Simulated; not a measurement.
# Ta2C — field gradients at the nuclei

The cell is an entry of the Crystallography Open Database (COD) whose atoms were relaxed with PBE, the cell held.

```yaml
crystal:
  lattice:
    - [3.10590, 0.00000, 0.00000]
    - [-1.55295, 2.68979, 0.00000]
    - [0.00000, 0.00000, 4.94640]
  atoms:
    - { symbol: Ta, position: [0.33333, 0.66667, 0.25352] }
    - { symbol: Ta, position: [0.66667, 0.33333, 0.74648] }
    - { symbol: C, position: [0.00000, 0.00000, 0.00000] }
```

Sites (sets of like atoms) are named by element and the number of their first atom in this list.

Computed with an electronic-structure code: DFT, PBE, plane waves and PAW, with spin–orbit coupling, 420 eV cutoff, Γ-centred 17×17×10 k-points, Fermi–Dirac smearing 0.05 eV.

Conventions: |V_zz| ≥ |V_yy| ≥ |V_xx|, η = (V_xx − V_yy)/V_zz, C_Q = eQV_zz/h. Directions are in the Cartesian axes of the cell vectors above, for the atom listed; none is given where the gradient is under 0.02 or η is above 0.95.

(1) Give the quadrupolar parameters of the distinct sites.

## Answers

(1) 

| site | first atom | first shell | V_zz (10²¹ V/m²) | η | direction of V_zz (x, y, z) |
| --- | --- | --- | --- | --- | --- |
| Ta | 1 | 3 C at 2.19 Å | -8.69 | 0.00 | 0.00 0.00 1.00 |
| C | 3 | 6 Ta at 2.19 Å | 0.011 | 0.00 | – |

An axis of threefold or higher order runs through Ta and C, so V_zz lies along it and η is zero.

The run finds no gap above 0.1 eV (a metal, or nearly one), so the gradients can move by 10 % or more with the k-mesh. With these PAW files V_zz is typically within 2 to 3 % of all-electron values, but misses above 10 % occur on Ta.

Run time: the run behind this (3 atoms in its input) took 2.1 min of wall time on one thread of Intel Xeon Platinum 8259CL (Skylake/Cascade Lake), with a peak memory of 1.1 GiB. Launch command: `dft run input.yaml --threads 1 --pin off --max-ram 3072MiB --backend cpu --events-out ev --progress --plain --runs-dir out`. The host was shared with other jobs. The program was a development build.
